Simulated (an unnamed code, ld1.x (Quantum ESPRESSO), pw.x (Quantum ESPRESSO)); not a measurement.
Equation-of-state test of one RRKJ potential (Ge)

| Item | Value |
| --- | --- |
| Element | Ge |
| Generator | ld1.x (Quantum ESPRESSO) 7.5 |
| Type | norm-conserving RRKJ (Kleinman–Bylander form) |
| Functional | LDA (PW92) |
| Relativity | scalar-relativistic |
| Frozen core | [Ar] 3d10 |
| Valence charge | 4 |
| Reference configuration | 4s2 4p2 |
| Partial waves | 4p (bound): rc 2.25 bohr; 4d channel at 0.15 Ry: rc 2.45 bohr; 4s (bound): rc 1.75 bohr |
| Local potential | the s channel |
| Core correction | none |
| rho0 | 0.01 |

Atomic tests: cutoffs needed: 30 Ry and 40 Ry (the cutoffs (Ry, on a coarse ladder) from which the occupation-weighted sum of valence levels, in a spherical-Bessel basis at the reference potential, stays within 10 and 1 mRy of its value at 400 Ry); ghost test: no extra level below or beside the all-electron valence levels (p, d, s, f tested) (spherical-Bessel basis up to 400 Ry, 20 bohr box); largest excitation error: +281 meV (all-electron minus pseudo) for 4s1 4p0, out of 7 test configurations.

Crystal test: fcc Ge in pw.x 7.5, no spin, 14³ k-points, Fermi–Dirac smearing 0.01 Ry, cutoffs 50/200 Ry. The reference is all-electron LAPW (unnamed code) with the same functional, mesh and smearing; V0 and B0 come from Birch–Murnaghan fits to the pressures at five volumes. Errors are pseudo minus all-electron; Δ is the rms difference of the E(V) curves that follow from these fits, minima aligned, over ±6 % about the mean V0. Mesh and smearing are coarse, so the numbers serve the comparison and aren't converged zero-temperature values; the lattice is a test structure that the element need not adopt.

All-electron: a0 = 4.177 Å (V0 = 18.21 Å³/atom), B0 = 74.5 GPa.

Task: How far does the potential miss the all-electron equation of state?

Result: mean pressure error (GPa): -1.56; a0 (Å): 4.146; a0 error (%): -0.72; B0 error (%): +0.7; Δ (meV/atom): 6.4. This is a poor potential for the solid.

| V (Å³/atom) | P all-electron (GPa) | P pseudo (GPa) |
| --- | --- | --- |
| 17.335 | 4.09 | 2.21 |
| 17.791 | 1.83 | 0.13 |
| 18.247 | -0.14 | -1.68 |
| 18.703 | -1.87 | -3.27 |
| 19.159 | -3.39 | -4.67 |

Task: At the middle volume, how do free energy and pressure move when the wave cutoff is lowered (ecutrho kept at four times it)?

Result:

```json
{"cutoff (Ry)": "22", "shift of F (meV/atom)": "+157.8", "shift of P (GPa)": "-1.53"}
{"cutoff (Ry)": "30", "shift of F (meV/atom)": "+65.6", "shift of P (GPa)": "-1.86"}
{"cutoff (Ry)": "40", "shift of F (meV/atom)": "+6.4", "shift of P (GPa)": "-0.51"}
```

Input at the middle volume:

```
&control
  calculation='scf', prefix='x', pseudo_dir='./', outdir='./tmp', tstress=.true., disk_io='low'
/
&system
  ibrav=0, nat=1, ntyp=1, ecutwfc=50, ecutrho=200, nbnd=9,
  occupations='smearing', smearing='fd', degauss=0.01
/
&electrons
  conv_thr=1e-09, mixing_beta=0.4, electron_maxstep=70
/
ATOMIC_SPECIES
Ge 1.0 Ge.UPF
CELL_PARAMETERS angstrom
  0.00000000 2.08955509 2.08955509
  2.08955509 0.00000000 2.08955509
  2.08955509 2.08955509 0.00000000
ATOMIC_POSITIONS crystal
Ge 0.0000 0.0000 0.0000
K_POINTS automatic
14 14 14 0 0 0
```

```bash
pw.x < Ge.scf.in > Ge.scf.out
```

Lines of the output:

```
Message from routine setup:
     using ibrav=0 with symmetry is DISCOURAGED, use correct ibrav instead
     lattice parameter (alat)  =       5.5843  a.u.
     unit-cell volume          =     123.1369 (a.u.)^3
     number of electrons       =         4.00
     number of Kohn-Sham states=            9
     kinetic-energy cutoff     =      50.0000  Ry
     charge density cutoff     =     200.0000  Ry
     scf convergence threshold =      1.0E-09
     Exchange-correlation= PW
     number of k points=   104  Fermi-Dirac smearing, width (Ry)=  0.0100
     iteration #  1     ecut=    50.00 Ry     beta= 0.40
     total energy              =      -7.97647329 Ry
     estimated scf accuracy    <       0.00147270 Ry
     iteration #  2     ecut=    50.00 Ry     beta= 0.40
     total energy              =      -7.97634590 Ry
     estimated scf accuracy    <       0.00045290 Ry
     iteration #  3     ecut=    50.00 Ry     beta= 0.40
     total energy              =      -7.97636440 Ry
     estimated scf accuracy    <       0.00000172 Ry
     iteration #  4     ecut=    50.00 Ry     beta= 0.40
     total energy              =      -7.97636467 Ry
     estimated scf accuracy    <          4.3E-09 Ry
     iteration #  5     ecut=    50.00 Ry     beta= 0.40
     the Fermi energy is     7.9159 ev
!    total energy              =      -7.97636467 Ry
     estimated scf accuracy    <          5.8E-10 Ry
     smearing contrib. (-TS)   =      -0.00234366 Ry
     The total energy is F=E-TS. E is the sum of the following terms:
     one-electron contribution =       3.54372554 Ry
     hartree contribution      =       0.08195725 Ry
     xc contribution           =      -2.31081910 Ry
     ewald contribution        =      -9.28888471 Ry
     convergence has been achieved in   5 iterations
          total   stress  (Ry/bohr**3)                   (kbar)     P=      -16.84
```

The run at the middle volume (104 k-points, 5 iterations) took about 5.5 s on one core of a shared host (Neoverse-V1, 32 threads, 247 GiB, load 13).
